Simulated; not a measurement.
## Notes on a calculation: PbFCl-type ZrGeSe

**The experiment.** The Crystallography Open Database holds a cell as deposited of tetragonal ZrGeSe (space group P4/nmm), temperature not stated (1964): a, c = 3.690, 8.240 Å, 18.70 Å³/atom.

Computed with an electronic-structure code (plane waves, PAW, 500 eV cutoff): r²SCAN, scalar-relativistic, no spin polarisation, 8×8×4 k-mesh, Gaussian smearing of 0.05 eV; PAW files: the program's generated set soft_2.

The start was a prototype's sites filled with these elements; the Crystallography Open Database holds the compound in this structure.

Starting cell, 2 % over the database's volume:

```
Zr Ge Se
1.0
     4.02233    0.00000    0.00000
     0.00000    4.02233    0.00000
     0.00000    0.00000    7.09144
Zr Ge Se
2 2 2
Cartesian
  2.0112 0.0000 1.4594
  0.0000 2.0112 5.6320
  0.0000 0.0000 0.0000
  2.0112 2.0112 0.0000
  2.0112 0.0000 4.6073
  0.0000 2.0112 2.4841
```

The runs in order:

| run | level | k-mesh | kind | V (Å³/atom) | P (GPa) | E − E(final) (meV/atom) | gap on the mesh (eV) |
| --- | --- | --- | --- | --- | --- | --- | --- |
| 1 | PBE, 420 eV | 6×6×4 | cell and atoms relaxed | 19.44 | 0.0 | – | metal |
| 2 | r²SCAN | 8×8×4 | shape and atoms relaxed, volume fixed | 19.44 | -0.8 | 0.4 | metal |
| 3 | r²SCAN | 8×8×4 | shape and atoms relaxed, volume fixed | 19.34 | -0.2 | 0.0 | metal |
| 4 | r²SCAN | 8×8×4 | shape and atoms relaxed, volume fixed | 19.30 | 0.0 | 0.0 | metal |

The cell is relaxed to zero pressure at this level.

The final structure (symmetry read at 0.01 Å). It takes space group P4/nmm (No. 129, tetragonal). Conventional cell: a = 3.716 Å, b = 3.716 Å, c = 8.384 Å, α = 90.00°, β = 90.00°, γ = 90.00°. Zr (site symmetry 4mm) has 5 Se at 2.80 to 3.04 Å and 4 Ge at 2.87 Å as nearest neighbours. Around Ge (site symmetry -4m2) lie 4 Ge at 2.63 Å and 4 Zr at 2.87 Å. Se (site symmetry 4mm) has 5 Zr at 2.80 to 3.04 Å as nearest neighbours. (Shells end 15 % past the nearest neighbour.)

At the final geometry the gap, band path included, is zero (metallic). Against the elements' standard states, run alike and uncorrected, the formation energy is -1.18 eV/atom. The runs in the table took roughly 9 core-minutes.

**Against experiment.** r²SCAN gives 3.716, 8.384 Å and 19.30 Å³/atom, +3.2 % in volume (+1.1 % in length) from the database's cell. The axes miss by +0.7 %, +1.8 %. The static lattice lacks zero-point motion and thermal expansion, so this level's own overestimate is larger than the figure.
